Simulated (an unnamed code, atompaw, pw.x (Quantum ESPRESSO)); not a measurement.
## Equation-of-state test of one PAW (atompaw) potential (niobium (Nb))

* Element: niobium
* Generator: atompaw 4.2.0.5
* Type: PAW
* Functional: LDA (PW92)
* Relativity: scalar-relativistic
* Frozen core: [Ar] 3d10
* Valence charge: 13
* Reference configuration: 4s2 4p6 4d4.5 5s0.5 5p0
* Partial waves: 4s (bound): rc 1.80 bohr; 5s (bound): rc 2.35 bohr; 4p (bound): rc 1.65 bohr; 5p (bound, empty): rc 2.35 bohr; 4d (bound): rc 2.20 bohr; 4d channel at 1.5 Ry: rc 2.20 bohr
* Local potential: vpsmatchnc scheme with l = 3 at -0.5 Ry, radius 2.25 bohr
* Core correction: smooth core density matched at 1.90 bohr
* Augmentation charge: sinc compensation charge, radius 2.05 bohr; PAW radius 2.35 bohr; waves and projectors: custom polynom vanderbiltortho

Crystal test: diamond Nb in pw.x 7.5, no spin, 8³ k-points, Fermi–Dirac smearing 0.01 Ry, cutoffs 55/550 Ry. The reference is all-electron LAPW (unnamed code) with the same functional, mesh and smearing; V0 and B0 come from Birch–Murnaghan fits to the pressures at five volumes. Errors are pseudo minus all-electron; Δ is the rms difference of the E(V) curves that follow from these fits, minima aligned, over ±6 % about the mean V0. Mesh and smearing are coarse, so the numbers serve the comparison and aren't converged zero-temperature values; the lattice is a test structure that the element need not adopt.

All-electron: a0 = 5.763 Å (V0 = 23.92 Å³/atom), B0 = 78.4 GPa.

Question: How far does the potential miss the all-electron equation of state?

Answer: mean pressure error (GPa): -0.22; a0 (Å): 5.757; a0 error (%): -0.09; B0 error (%): -0.4; Δ (meV/atom): 1.1.

```json
{"V (Å³/atom)": "22.685", "P all-electron (GPa)": "4.60", "P pseudo (GPa)": "4.32"}
{"V (Å³/atom)": "23.282", "P all-electron (GPa)": "2.23", "P pseudo (GPa)": "1.99"}
{"V (Å³/atom)": "23.879", "P all-electron (GPa)": "0.14", "P pseudo (GPa)": "-0.08"}
{"V (Å³/atom)": "24.476", "P all-electron (GPa)": "-1.72", "P pseudo (GPa)": "-1.91"}
{"V (Å³/atom)": "25.073", "P all-electron (GPa)": "-3.37", "P pseudo (GPa)": "-3.54"}
```

Question: At the middle volume, how do free energy and pressure move when the wave cutoff is lowered (ecutrho held at 550 Ry)?

Answer:

```tsv
cutoff (Ry)	shift of F (meV/atom)	shift of P (GPa)
25	+111.0	-2.49
33	+50.8	-0.60
44	+9.9	-0.38
```

Input at the middle volume:

```
&control
  calculation='scf', prefix='x', pseudo_dir='./', outdir='./tmp', tstress=.true., disk_io='none'
/
&system
  ibrav=0, nat=2, ntyp=1, ecutwfc=55, ecutrho=550, nbnd=22,
  occupations='smearing', smearing='fd', degauss=0.01
/
&electrons
  conv_thr=1e-09, mixing_beta=0.4, electron_maxstep=70
/
ATOMIC_SPECIES
Nb 1.0 Nb.UPF
CELL_PARAMETERS angstrom
  0.00000000 2.87964341 2.87964341
  2.87964341 0.00000000 2.87964341
  2.87964341 2.87964341 0.00000000
ATOMIC_POSITIONS crystal
Nb 0.0000 0.0000 0.0000
Nb 0.2500 0.2500 0.2500
K_POINTS automatic
8 8 8 0 0 0
```

```bash
pw.x < Nb.scf.in > Nb.scf.out
```

Lines of the output:

```
Message from routine setup:
     using ibrav=0 with symmetry is DISCOURAGED, use correct ibrav instead
     lattice parameter (alat)  =       7.6958  a.u.
     unit-cell volume          =     322.2870 (a.u.)^3
     number of electrons       =        26.00
     number of Kohn-Sham states=           22
     kinetic-energy cutoff     =      55.0000  Ry
     charge density cutoff     =     550.0000  Ry
     scf convergence threshold =      1.0E-09
     Exchange-correlation= SLA PW NOGX NOGC
     number of k points=    29  Fermi-Dirac smearing, width (Ry)=  0.0100
     iteration #  1     ecut=    55.00 Ry     beta= 0.40
     total energy              =    -651.79941036 Ry
     estimated scf accuracy    <       0.09070033 Ry
     iteration #  2     ecut=    55.00 Ry     beta= 0.40
     total energy              =    -651.81075898 Ry
     estimated scf accuracy    <       0.00780567 Ry
     iteration #  3     ecut=    55.00 Ry     beta= 0.40
     total energy              =    -651.81101193 Ry
     estimated scf accuracy    <       0.00164026 Ry
     iteration #  4     ecut=    55.00 Ry     beta= 0.40
     total energy              =    -651.81111788 Ry
     estimated scf accuracy    <       0.00005661 Ry
     iteration #  5     ecut=    55.00 Ry     beta= 0.40
     total energy              =    -651.81114444 Ry
     estimated scf accuracy    <       0.00000769 Ry
     iteration #  6     ecut=    55.00 Ry     beta= 0.40
     total energy              =    -651.81114582 Ry
     estimated scf accuracy    <       0.00000051 Ry
     iteration #  7     ecut=    55.00 Ry     beta= 0.40
     total energy              =    -651.81114594 Ry
     estimated scf accuracy    <       0.00000007 Ry
     iteration #  8     ecut=    55.00 Ry     beta= 0.40
     total energy              =    -651.81114595 Ry
     estimated scf accuracy    <          3.4E-09 Ry
     iteration #  9     ecut=    55.00 Ry     beta= 0.40
     the Fermi energy is    12.0602 ev
!    total energy              =    -651.81114595 Ry
     estimated scf accuracy    <          2.6E-10 Ry
     smearing contrib. (-TS)   =      -0.01413809 Ry
     convergence has been achieved in   9 iterations
          total   stress  (Ry/bohr**3)                   (kbar)     P=       -0.79
     Message from routine punch:
     Nothing written, as per user request (disk_io='none')
```

The run at the middle volume (29 k-points, 9 iterations) took about 31 s on one core of a shared host (Intel(R) Xeon(R) Platinum 8488C, 192 threads, 744 GiB, load 80).
